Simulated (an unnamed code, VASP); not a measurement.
**AlCu: VASP beside the unnamed code**

File INCAR:

```
PREC     = Accurate       # precision mode
ENCUT    = 520            # plane-wave cutoff, eV
EDIFF    = 1E-6           # SCF threshold, eV
ISMEAR   = -1             # smearing method
SIGMA    = 0.05           # smearing width, eV
LREAL    = False          # projectors in reciprocal space
LASPH    = True           # aspherical terms in the spheres
NELM     = 100            # most SCF steps
ALGO     = Normal         # electronic algorithm
ISIF     = 2              # what is computed and relaxed
LWAVE    = False          # write WAVECAR
LCHARG   = True           # write CHGCAR
GGA      = PE             # functional
LELF     = True           # ELF
LVHAR    = True         
NBANDS   = 14             # bands
```

KPOINTS

```
regular mesh
0
Gamma
  10 10 10
```

Contents of POSCAR:

```
AlCu
1.0
    0.0000000000      2.3470379712      2.2567672800
    2.3470379712      0.0000000000      2.2567672800
    2.3470379712      2.3470379712      0.0000000000
Al Cu
1 1
Direct
    0.7500000000      0.7500000000      0.7500000000
    0.0000000000      0.0000000000      0.0000000000
```

The input input.yaml:

```yaml
crystal:
  lattice:
    - [0.0, 2.3470379712, 2.25676728]
    - [2.3470379712, 0.0, 2.25676728]
    - [2.3470379712, 2.3470379712, 0.0]
  atoms:
    - { symbol: Al, position: [0.75, 0.75, 0.75] }
    - { symbol: Cu, position: [0.0, 0.0, 0.0] }
hamiltonian:
  xc: pbe
  pseudopotentials: { kind: paw }
kpoints:
  mp_grid: { grid: [10, 10, 10] }
scf:
  occupations: { method: fermi_dirac, width: 0.05 }
output:
  forces: true
  stress: true
  eigenvalues: true
```

Change from the starting cell: strain = 0.04.

Alike in both runs: task single point; functional PBE; k mesh 10 × 10 × 10; occupations fermi-dirac, width 0.05 eV; no spin polarisation.

|  | VASP | unnamed code |
| --- | --- | --- |
| version | VASP 6.6.1 | unnamed code |
| potentials or method | VASP PAW PBE potentials, release 64 (Al, Cu) | unnamed-code PAW |
| plane-wave cutoff (eV) | 520 | 420 |
| valence electrons in the cell | 14 | 22 |

|  | VASP | unnamed code | unnamed code less VASP |
| --- | --- | --- | --- |
| gap on the k mesh at the Fermi level (eV) | none | none | - |
| pressure (GPa) | 84.8 | 85.1 | +0.35 |
| largest component of the traceless stress (GPa) | 5.50 | 5.47 | -0.022 |

A gap of «none» marks a metal or a gap that the smearing closes. The two sets of potentials don't hold the same shells in valence.

Caveats: the cell as given lies far from equilibrium.

Time and hardware:

|  | VASP | unnamed code |
| --- | --- | --- |
| wall time | not given | 1.8 s |
| run on | 1 core | 2 threads |
| processor | Intel Xeon 6975P-C (Granite Rapids) | Arm Neoverse V2 |
| launch command | `mpirun -np 1 vasp_std > vasp.out` | `dft run input.yaml --threads 2 --pin off --max-ram 5632MiB --backend cpu --events-out ev --progress --plain --runs-dir out` |

Each time is that of a single run on a host shared with other jobs, which can slow it. A run may also have computed things that aren't shown. The unnamed code was a development build.
